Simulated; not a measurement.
BeS (wurtzite), relaxed with r2SCAN in a PAW code: it is hexagonal, P6_3mc (No. 186); a = 3.434 Å, c = 5.660 Å in the conventional setting, 14.45 Å³ an atom. Be is surrounded by 4 S at 2.11–2.12 Å; S is surrounded by 4 Be at 2.11–2.12 Å. It was then strained (epitaxial in the xy plane), atoms relaxed again within the symmetry left. Unstrained, HSE06 gives 4.651 eV (Γ → K, 6×6×4 mesh), and the band edges keep their places in every row. The normal direction was relaxed to zero stress. Stress is positive in compression. These are computed values for a spin-unpolarised cell that may be hypothetical; none is a measurement.

Axes as in this cell:
```yaml
crystal:
  lattice:
    - [3.43411, 0.00000, 0.00000]
    - [-1.71705, 2.97403, 0.00000]
    - [0.00000, 0.00000, 5.66036]
  atoms:
    - { symbol: Be, position: [0.33333, 0.66667, 0.00051] }
    - { symbol: Be, position: [0.66667, 0.33333, 0.50051] }
    - { symbol: S, position: [0.33333, 0.66667, 0.37449] }
    - { symbol: S, position: [0.66667, 0.33333, 0.87449] }
```

```csv
strain (%),ε,"ΔE_g, HSE06 (eV)","Δσ_xx, r2SCAN (GPa)"
-3.0,-0.0300,-0.437,+8.11
-1.5,-0.0150,-0.203,+3.82
+1.85,+0.0185,+0.211,-4.12
```

Q: Fit ΔE_g = a x + b x² to these rows by least squares, with x = ε.

A: The normal equations take Σx² = 1.467e-03, Σx³ = -2.404e-05, Σx⁴ = 9.778e-07, ΣxΔE = 2.006e-02 and Σx²ΔE = -3.668e-04, and give a = +12.60 eV, b = -65.2 eV; the largest residual is 0.001 eV.

Q: Fit the change of σ_xx in the same way.

A: Δσ_xx = -240.7 x + (983) x² GPa. The slope, 241 GPa, is the biaxial modulus of the film.

Q: Predict the withheld row at +0.5 % (x = +0.0050).

A: ΔE_g ≈ +12.60 × (+0.0050) + (-65.2) × (+0.0050)² = +0.061 eV, and Δσ_xx ≈ -1.18 GPa. The runs give +0.060 eV and -1.19 GPa, off by -0.001 eV and -0.01 GPa.

Wall-clock times with 4 atoms in the input: r2SCAN single point (5 runs), 1.6 to 7.5 s each; HSE06 single point (5 runs), 12 to 89 s each. They ran on 2 to 4 threads of Arm Neoverse V1 or Intel Xeon 6975P-C (Granite Rapids), where recorded. Each time covers all that its run computed. Some hosts were shared with other jobs. The program was a development build.
